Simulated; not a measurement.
## AlIn₂As₃ and its competing phases

Level of theory: DFT PBE, scalar-relativistic, plane waves, PAW. Settings: cutoff 420 eV, Γ-centred meshes spaced at most about 0.3 Å⁻¹, and about 0.25 Å⁻¹ or finer for metals (2π included), Gaussian smearing. No spin polarisation.

Formation energies are uncorrected and refer to the elements' standard structures at the same level.

Temperature and zero-point effects are left out. For metals, differences of a few meV/atom aren't resolved. The reference form of As is held partly by dispersion forces, which this level lacks.

The competitors are the elements and 3 reference phases of this chemical system (from databases or known types: AlAs, In3As, InAs), relaxed at the same level; other known phases may be missing.

The candidate was reached from: Al and In ordered on zinc blende sites.

```
CELL_PARAMETERS angstrom
-2.12856 2.12856 9.06006
2.12856 -2.12856 9.06006
2.12856 2.12856 -9.06006
ATOMIC_POSITIONS crystal
Al 0.00000 0.00000 0.00000
In 0.66248 0.66248 0.00000
In 0.33752 0.33752 0.00000
As 0.42600 0.92600 0.50000
As 0.07400 0.57400 0.50000
As 0.75000 0.25000 0.50000
```

The lowest competing mixture at this composition:

```csv
phase,space group,source,share of atoms,ΔE_f (eV/atom)
AlAs,F-43m (No. 216),COD,0.3333,-0.487
InAs,F-43m (No. 216),Materials Project,0.6667,-0.244
```

Question: What are the hull's energy here, the candidate's formation energy and its margin?

Answer: The hull lies at -0.325 eV/atom, the weighted sum of the last column. The candidate has -0.310 eV/atom, which is 15 meV/atom above it (16 meV/atom from unrounded values). The candidate matches no cell in the subsets of the Crystallography Open Database and the Materials Project at hand. That margin is within the range where metastable phases are often made. Whether it is a true minimum wasn't tested by phonons.
